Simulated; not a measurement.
The elements of this relaxed trial crystal are hidden behind letters.

```
lattice vectors (Å)
  -2.5232    2.5232    4.9498
   2.5232   -2.5232    4.9498
   2.5232    2.5232   -4.9498
fractional positions
X 0.5673 0.6250 0.4423
X 0.1827 0.1250 0.5577
X 0.8750 0.4327 0.0577
X 0.3750 0.8173 0.9423
Z 0.0000 0.0000 0.0000
Z 0.7500 0.2500 0.5000
Q 0.5000 0.5000 0.0000
Q 0.2500 0.7500 0.5000
```

Theory: DFT PBE, scalar-relativistic, plane waves, PAW. Settings of the last relaxation (8-atom cell): 420 eV, 8×8×8 k points, Gaussian smearing of 0.02 eV, no spin polarisation.

- Space group: I-42d (No. 122)
- Conventional cell: a = 5.046 Å, c = 9.900 Å
- Volume per atom: 15.76 Å³
- Density: 4.86 g/cm³
- Formation energy: −0.300 eV/atom
- Gap on the 8×8×8 mesh of the 8-atom cell: 1.13 eV

Energies are uncorrected and count from the elements' standard states at the same level.

Question: X is a p-block element of period 4, Z is a p-block element of period 3 and Q is a p-block element of period 2. Which elements are they?

Answer: X = Ga, Z = P, Q = N, so the formula is Ga2PN. Density times volume gives a mean mass of 4.86 × 15.76/1.6605 = 46.1 u per atom, and this set has 46.1 u. Ga is surrounded by 2 N at 2.02 Å and 2 P at 2.35 Å; P is surrounded by 4 Ga at 2.35 Å; N has 4 Ga at 2.02 Å. Other sets within the hints have nearly the same mass, so mass alone doesn't settle it; this one was computed.

Kohn–Sham gaps at this level usually fall short of measured ones. Symmetry constrained the relaxation, so the result can be a saddle point.

Cost: of two of the runs behind this (PBE cell relaxation; inputs of 8 atoms), the shorter took 18 s of wall time and the longer 2.1 min, on one thread of Intel Xeon Platinum 8259CL (Skylake/Cascade Lake). Launch command: `dft run input.yaml --threads 1 --pin off --max-ram 2560MiB --backend cpu --events-out ev --progress --plain --runs-dir out`. The hosts were shared with other jobs. The program was a development build.
